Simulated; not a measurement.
Level of theory: DFT PBE, scalar-relativistic, plane waves, PAW. All cells share a 420 eV cutoff and Γ-centred k meshes spaced at most about 0.3 Å⁻¹ (about 0.25 or finer for metals, 2π included). No spin polarisation.

Temperature and zero-point effects are left out.

Question: Order these relaxed structures of Nb3B by energy, lowest first, with the energy over the lowest of them.
1.

```
Nb B
1.0
    -2.56451    2.56451    2.56451
     2.56451   -2.56451    2.56451
     2.56451    2.56451   -2.56451
Nb B
3 1
Direct
  0.00000 0.50000 0.50000
  0.50000 0.00000 0.50000
  0.50000 0.50000 0.00000
  0.00000 0.00000 0.00000
```

2.

```
Nb B
1.0
     3.92687    0.00000    0.00000
     0.00000    3.92687    0.00000
     0.00000    0.00000    3.92687
Nb B
3 1
Direct
  0.00000 0.50000 0.50000
  0.50000 0.00000 0.50000
  0.50000 0.50000 0.00000
  0.00000 0.00000 0.00000
```

3.

```
Nb B
1.0
     0.00000    3.12775    3.12775
     3.12775    0.00000    3.12775
     3.12775    3.12775    0.00000
Nb B
3 1
Cartesian
  3.1277 3.1277 3.1277
  1.5639 1.5639 1.5639
  4.6916 4.6916 4.6916
  0.0000 0.0000 0.0000
```

4.

```
Nb B
1.0
     4.22693    0.00000    0.00000
     0.00000    4.22693    0.00000
     0.00000    0.00000    3.39381
Nb B
3 1
Direct
  0.00000 0.50000 0.50000
  0.50000 0.00000 0.50000
  0.50000 0.50000 0.00000
  0.00000 0.00000 0.00000
```

Answer: 4 (0 meV/atom), 2 (84 meV/atom), 3 (207 meV/atom), 1 (836 meV/atom). Forms: cell 4 P4/mmm; cell 2 Cu3Au (L1_2) type, Pm-3m; cell 3 BiF3 (D0_3) type, Fm-3m; cell 1 Im-3m. Counting Nb atoms around B (those within 1.25 times the shortest such distance or 1.15 times the sum of covalent radii; a plus sign parts nearer from farther groups): cell 4 has B 8+4; cell 2 has B 12; cell 3 has B 8+6; cell 1 has B 6. All come from invented guesses. Even the lowest of the cells shown lies +0.18 eV/atom against the elements.

Cells relaxed within their symmetry can be saddle points. Some candidate types were left out of the draw beforehand, so a known form may be missing.
